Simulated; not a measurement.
All numbers below come from DFT PBE, scalar-relativistic, plane waves, PAW. All cells share a 420 eV cutoff and Γ-centred k meshes spaced about 0.3 Å⁻¹ or finer (0.25 for metals, 2π included). No spin polarisation.

Temperature and zero-point effects are left out.

Two relaxed structures of Si₃C₄:

1.

```yaml
crystal:
  lattice:
    - [1.51870, 0.87682, 17.32340]
    - [-1.51870, 0.87682, 17.32340]
    - [0.00000, -1.75364, 17.32340]
  atoms:
    - { symbol: Si, position: [0.57339, 0.57339, 0.57339] }
    - { symbol: Si, position: [0.28886, 0.28886, 0.28886] }
    - { symbol: Si, position: [0.71147, 0.71147, 0.71147] }
    - { symbol: Si, position: [0.42684, 0.42684, 0.42684] }
    - { symbol: Si, position: [0.85787, 0.85787, 0.85787] }
    - { symbol: Si, position: [0.14235, 0.14235, 0.14235] }
    - { symbol: C, position: [0.25255, 0.25255, 0.25255] }
    - { symbol: C, position: [0.99807, 0.99807, 0.99807] }
    - { symbol: C, position: [0.67513, 0.67513, 0.67513] }
    - { symbol: C, position: [0.96842, 0.96842, 0.96842] }
    - { symbol: C, position: [0.39048, 0.39048, 0.39048] }
    - { symbol: C, position: [0.10601, 0.10601, 0.10601] }
    - { symbol: C, position: [0.53705, 0.53705, 0.53705] }
    - { symbol: C, position: [0.82153, 0.82153, 0.82153] }
```

2.

```yaml
crystal:
  lattice:
    - [-3.44171, 3.44171, 3.44171]
    - [3.44171, -3.44171, 3.44171]
    - [3.44171, 3.44171, -3.44171]
  atoms:
    - { symbol: Si, position: [0.62500, 0.37500, 0.25000] }
    - { symbol: Si, position: [0.75000, 0.87500, 0.12500] }
    - { symbol: Si, position: [0.37500, 0.25000, 0.62500] }
    - { symbol: Si, position: [0.25000, 0.62500, 0.37500] }
    - { symbol: Si, position: [0.12500, 0.75000, 0.87500] }
    - { symbol: Si, position: [0.87500, 0.12500, 0.75000] }
    - { symbol: C, position: [0.56351, 0.50000, 0.00000] }
    - { symbol: C, position: [0.00000, 0.56351, 0.50000] }
    - { symbol: C, position: [0.00000, 0.06351, 0.50000] }
    - { symbol: C, position: [0.50000, 0.00000, 0.56351] }
    - { symbol: C, position: [0.50000, 0.00000, 0.06351] }
    - { symbol: C, position: [0.93649, 0.93649, 0.93649] }
    - { symbol: C, position: [0.06351, 0.50000, 0.00000] }
    - { symbol: C, position: [0.43649, 0.43649, 0.43649] }
```

Question: Which form is favoured at zero pressure, and by what margin per atom?

Answer: Cell 1 is lower, by 0.61 eV/atom. Cell 1 has Si and C ordered on diamond sites, space group R3m (No. 160), 9.9 Å³/atom and a gap of 1.08 eV on its mesh; cell 2 has space group I-43d (No. 220), 11.6 Å³/atom and no gap. Counting C atoms around Si (those within 1.25 times the shortest such distance or 1.15 times the sum of covalent radii, 1.27 where that leaves under three), cell 1 and cell 2 both have Si 4. Cell 1 holds C–C pairs (shortest 1.54 Å); in cell 2 the shortest C–C distance is 2.98 Å. The denser one is the lower, and pressure would at first widen the difference. Even the lower one lies +0.05 eV/atom against the reference forms of the elements (uncorrected), so neither is stable at this level. Both come from trial cells of a structure search.

Kohn–Sham gaps at this level usually fall short of measured ones. Trial moments fell under 0.15 μB along the way in I-43d; another start might hold them. With atoms moved at random, cell 1 came back. Cell 2 had no clear such test and can be a saddle point.

Wall-clock times with 14 atoms in the input, where recorded: PBE single point (2 runs), 38 to 44 s each; PBE cell relaxation (2 runs), 53 s to 10 min each. They ran on one thread of AMD EPYC 7R43 (Zen 3). Launch command: `dft run input.yaml --threads 1 --pin off --max-ram 2560MiB --backend cpu --events-out ev --progress --plain --runs-dir out`. This isn't a like-for-like benchmark. The hosts were shared with other jobs. The program was a development build.
